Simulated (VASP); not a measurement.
**Input and output of a VASP r²SCAN single-point calculation on MgTe (strained rocksalt)**

INCAR

```
LREAL = .FALSE.
LCHARG = .TRUE.
PREC = Accurate
ALGO = Normal
ISIF = 2
NELM = 120
NSW = 0
LWAVE = .FALSE.
LASPH = .TRUE.
SIGMA = 0.02
ENCUT = 520
METAGGA = R2SCAN
IBRION = -1
EDIFF = 1E-7
NBANDS = 11
ISMEAR = -1
LELF = .TRUE.
```

KPOINTS

```
KPOINTS created by Atomic Simulation Environment
0
Gamma
8 8 8
0 0 0
```

KPOINTS_OPT

```
special points
7
Reciprocal
0.0000000000 0.0000000000 0.0000000000 1
0.5000000000 0.0000000000 0.5000000000 1
0.6250000000 0.2500000000 0.6250000000 1
0.3750000000 0.3750000000 0.7500000000 1
0.5000000000 0.5000000000 0.5000000000 1
0.5000000000 0.2500000000 0.7500000000 1
0.0000000000 0.5000000000 0.5000000000 1
```

POSCAR

```
Mg Te
 1.0000000000000000
    -0.1456005749000000    2.9705403264000001    2.9705403264000001
     2.9705403264000001   -0.1456005749000000    2.9705403264000001
     2.9705403264000001    2.9705403264000001   -0.1456005749000000
 Mg  Te
   1   1
Cartesian
  0.0000000000000000  0.0000000000000000  0.0000000000000000
  2.8977400389500008  2.8977400389500008  2.8977400389500003
```

VASP ran with the recommended PBE PAW datasets (8 valence electrons in the cell).

Command

```
mpirun -np 1 vasp_std
```

OSZICAR

```
N       E                     dE             d eps       ncg     rms          rms(c)
DAV:   1    -0.466712372192E+01   -0.46671E+01   -0.31484E+03  1446   0.574E+02
DAV:   2    -0.312044986006E+02   -0.26537E+02   -0.24834E+02  1752   0.841E+01
DAV:   3    -0.325925378797E+02   -0.13880E+01   -0.13849E+01  1819   0.206E+01
DAV:   4    -0.326057514679E+02   -0.13214E-01   -0.13213E-01  1634   0.246E+00
DAV:   5    -0.326059899003E+02   -0.23843E-03   -0.23843E-03  1731   0.328E-01    0.336E+00
DAV:   6    -0.314518109335E+02    0.11542E+01   -0.50337E-01  1511   0.360E+00    0.280E+00
DAV:   7    -0.314527363242E+02   -0.92539E-03   -0.21665E-01  1594   0.217E+00    0.132E+00
DAV:   8    -0.314548635463E+02   -0.21272E-02   -0.63343E-03  1647   0.538E-01    0.302E-01
DAV:   9    -0.314547874985E+02    0.76048E-04   -0.77195E-04  1680   0.152E-01    0.120E-01
DAV:  10    -0.314548048197E+02   -0.17321E-04   -0.19328E-05  1595   0.313E-02    0.603E-02
DAV:  11    -0.314548106759E+02   -0.58562E-05   -0.11465E-05  1589   0.183E-02    0.892E-03
DAV:  12    -0.314548101348E+02    0.54109E-06   -0.42038E-07  1661   0.386E-03    0.599E-03
DAV:  13    -0.314548102684E+02   -0.13363E-06   -0.31302E-08   904   0.124E-03    0.103E-03
DAV:  14    -0.314548102539E+02    0.14531E-07   -0.45651E-09   823   0.479E-04
   1 F= -.31454810E+02 E0= -.31454810E+02  d E =-.355572E-07
       N       E                     dE             ncg
DAV:   1     0.119116717339E+04   -0.15709E+04      154
DAV:   2     0.101062620049E+04   -0.18054E+03      215
DAV:   3     0.100423517331E+04   -0.63910E+01      190
DAV:   4     0.100416678453E+04   -0.68389E-01      195
DAV:   5     0.100416568785E+04   -0.10967E-02      197
DAV:   6     0.100416565663E+04   -0.31217E-04      213
DAV:   7     0.100416565607E+04   -0.56856E-06      189
DAV:   8     0.100416565604E+04   -0.22535E-07      171
```

From OUTCAR

```
k-points           NKPTS =     65   k-points in BZ     NKDIM =     65   number of bands    NBANDS=     11

   NELECT =       8.0000    total number of electrons

   dimension x,y,z NGX =    32 NGY =   32 NGZ =   32
   dimension x,y,z NGXF=    64 NGYF=   64 NGZF=   64

  energy-cutoff  :      520.00
  volume of cell :       56.28
      direct lattice vectors                 reciprocal lattice vectors
    -0.145600575  2.970540326  2.970540326    -0.156423747  0.164486003  0.164486003
     2.970540326 -0.145600575  2.970540326     0.164486003 -0.156423747  0.164486003
     2.970540326  2.970540326 -0.145600575     0.164486003  0.164486003 -0.156423747

 k-points in reciprocal lattice and weights: KPOINTS created by Atomic Simulation Env
   0.00000000  0.00000000  0.00000000       0.002
   0.12500000  0.00000000  0.00000000       0.012
   0.25000000  0.00000000  0.00000000       0.012
   0.37500000  0.00000000 -0.00000000       0.012
   0.50000000  0.00000000  0.00000000       0.006
   0.12500000  0.12500000 -0.00000000       0.012
   0.25000000  0.12500000 -0.00000000       0.023
   0.37500000  0.12500000  0.00000000       0.023
   ...

 E-fermi :   4.3740

 k-point     1 :       0.0000    0.0000    0.0000
  band No.  band energies     occupation
      1      -7.6778      2.00000
      2       3.5275      2.00000
      3       3.5275      2.00000
      4       4.1557      1.99996
      5       6.2430      0.00000
      6       9.9825      0.00000
      7       9.9825      0.00000
      8      11.0992      0.00000
      9      12.3641      0.00000
     10      12.3641      0.00000
     11      12.5693      0.00000

 k-point     2 :       0.1250    0.0000    0.0000
  band No.  band energies     occupation
      1      -7.5620      2.00000
      2       2.5016      2.00000
      3       3.4747      2.00000
      4       4.0017      2.00000
      5       7.0962      0.00000
      6       9.9569      0.00000
      7      10.1808      0.00000
      8      10.8985      0.00000
      9      11.0555      0.00000
     10      11.5800      0.00000
     11      12.3617      0.00000

 k-point     3 :       0.2500    0.0000    0.0000
  band No.  band energies     occupation
      1      -7.2501      2.00000
      2       0.8853      2.00000
      3       3.3609      2.00000
      4       3.7859      2.00000
      5       7.6949      0.00000
      6       9.5224      0.00000
      7       9.9065      0.00000
      8      10.4833      0.00000
      9      11.5264      0.00000
     10      11.8894      0.00000
     11      12.7381      0.00000

 k-point     4 :       0.3750    0.0000   -0.0000
  band No.  band energies     occupation
      1      -6.8740      2.00000
      2      -0.3735      2.00000
      3       3.2632      2.00000
      4       3.6071      2.00000
      5       7.6255      0.00000
      6       8.8154      0.00000
      7       9.3250      0.00000
      8      10.6223      0.00000
      9      12.7845      0.00000
     10      13.0403      0.00000
     11      14.5818      0.00000

 k-point     5 :       0.5000    0.0000    0.0000
  band No.  band energies     occupation
      1      -6.6900      2.00000
      2      -0.8628      2.00000
      3       3.2268      2.00000
      4       3.5398      2.00000
      5       7.5518      0.00000
      6       8.5684      0.00000
      7       9.1260      0.00000
      8      10.4929      0.00000
      9      14.0628      0.00000
     10      14.8996      0.00000
     11      15.1772      0.00000

 k-point     6 :       0.1250    0.1250   -0.0000
  band No.  band energies     occupation
      1      -7.5164      2.00000
      2       2.6652      2.00000
      3       3.1729      2.00000
      4       3.6781      2.00000
      5       7.4110      0.00000
      6       9.4724      0.00000
      7       9.8800      0.00000
      8      10.6564      0.00000
      9      11.2902      0.00000
     10      12.5338      0.00000
     11      13.0847      0.00000

 k-point     7 :       0.2500    0.1250   -0.0000
  band No.  band energies     occupation
      1      -7.2637      2.00000
      2       1.3644      2.00000
      3       3.0760      2.00000
      4       3.4405      2.00000
      5       7.8750      0.00000
      6       9.0064      0.00000
      7       9.4184      0.00000
      8      10.9207      0.00000
      9      11.5711      0.00000
     10      12.9116      0.00000
     11      13.1887      0.00000

 k-point     8 :       0.3750    0.1250    0.0000
  band No.  band energies     occupation
      1      -6.9011      2.00000
      2       0.0498      2.00000
      3       2.8922      2.00000
      4       3.2653      2.00000
      5       7.7412      0.00000
      6       8.6656      0.00000
      7      10.0603      0.00000
      8      10.3212      0.00000
      9      11.9968      0.00000
     10      13.5623      0.00000
     11      15.0774      0.00000

 k-point     9 :       0.5000    0.1250   -0.0000
  band No.  band energies     occupation
      1      -6.6438      2.00000
      2      -0.6641      2.00000
      3       2.6345      2.00000
      4       3.2587      2.00000
      5       7.7354      0.00000
      6       8.4885      0.00000
      7       9.5275      0.00000
      8      11.6071      0.00000
      9      12.1845      0.00000
     10      14.6349      0.00000
     11      15.6593      0.00000

 k-point    10 :      -0.3750    0.1250   -0.0000
  band No.  band energies     occupation
      1      -6.7170      2.00000
      2      -0.4840      2.00000
      3       2.4639      2.00000
      4       3.4407      2.00000
      5       8.0778      0.00000
      6       8.4850      0.00000
      7       9.3619      0.00000
      8      11.6152      0.00000
      9      12.8597      0.00000
     10      13.9027      0.00000
     11      14.7477      0.00000

 k-point    11 :      -0.2500    0.1250    0.0000
  band No.  band energies     occupation
      1      -7.0496      2.00000
      2       0.4728      2.00000
      3       2.5230      2.00000
      4       3.7089      2.00000
      5       8.4513      0.00000
      6       8.9362      0.00000
      7       9.4748      0.00000
      8      10.6499      0.00000
      9      12.2457      0.00000
     10      12.9020      0.00000
     11      13.9170      0.00000

 k-point    12 :      -0.1250    0.1250    0.0000
  band No.  band energies     occupation
      1      -7.3865      2.00000
      2       1.6926      2.00000
      3       2.9334      2.00000
      4       3.9232      2.00000
      5       8.0039      0.00000
      6       9.6941      0.00000
      7       9.9132      0.00000
      8      10.2388      0.00000
      9      11.1755      0.00000
     10      12.3411      0.00000
     11      13.2694      0.00000

 k-point    13 :       0.2500    0.2500   -0.0000
  band No.  band energies     occupation
      1      -7.0847      2.00000
      2       1.3315      2.00000
      3       2.4969      2.00000
      4       3.0180      2.00000
      5       6.7485      0.00000
      6       8.5102      0.00000
      7      10.4281      0.00000
      8      12.0215      0.00000
      9      12.3527      0.00000
     10      13.1923      0.00000
     11      14.4890      0.00000

 k-point    14 :       0.3750    0.2500   -0.0000
  band No.  band energies     occupation
      1      -6.7828      2.00000
      2       0.4887      2.00000
      3       2.1609      2.00000
      4       2.8077      2.00000
      5       6.3059      0.00000
      6       8.4599      0.00000
      7      10.8517      0.00000
      8      11.7633      0.00000
      9      13.0702      0.00000
     10      14.7997      0.00000
     11      15.2781      0.00000

 k-point    15 :       0.5000    0.2500   -0.0000
  band No.  band energies     occupation
      1      -6.5224      2.00000
      2      -0.1571      2.00000
      3       1.6157      2.00000
      4       2.8188      2.00000
      5       6.5234      0.00000
      6       9.2471      0.00000
      7      10.5403      0.00000
      8      11.2891      0.00000
      9      13.4651      0.00000
     10      15.2402      0.00000
     11      16.1546      0.00000

 k-point    16 :      -0.3750    0.2500    0.0000
  band No.  band energies     occupation
      1      -6.5043      2.00000
      2      -0.2008      2.00000
      3       1.2397      2.00000
      4       3.0495      2.00000
      5       7.0342      0.00000
      6       9.7702      0.00000
      7      10.3424      0.00000
      8      11.8194      0.00000
      9      12.5927      0.00000
     10      14.1354      0.00000
     11      14.7928      0.00000

 ...

  Total       -1.0568161     -1.0568161     -1.0568161      0.5020954      0.5020954      0.5020954
  in kB      -30.0875212    -30.0875212    -30.0875212     14.2946394     14.2946394     14.2946394
  external PRESSURE =     -30.0875212 kB  Pullay stress =       0.0000000 kB

 POSITION                                       TOTAL-FORCE (eV/Angst)
 -----------------------------------------------------------------------------------
      0.00000      0.00000      0.00000         0.000000     -0.000000      0.000000
      2.89774      2.89774      2.89774        -0.000000      0.000000     -0.000000
 -----------------------------------------------------------------------------------
    total drift:                               -0.000000     -0.000000      0.000000

  FREE ENERGIE OF THE ION-ELECTRON SYSTEM (eV)
  ---------------------------------------------------
  free  energy   TOTEN  =       -31.4548102539 eV

  energy  without entropy=      -31.4548102183  energy(sigma->0) =      -31.45481024
```

* gap between bands v and c: 0.46 eV
* least direct gap: 2.09 eV
* pressure: -3.0 GPa

Band v is the last that the valence electrons fill when counted band by band, and c is the next.

The run took about 1.7 min on one core of a shared host (Intel Xeon Platinum 8488C) and held 0.22 GiB at most.
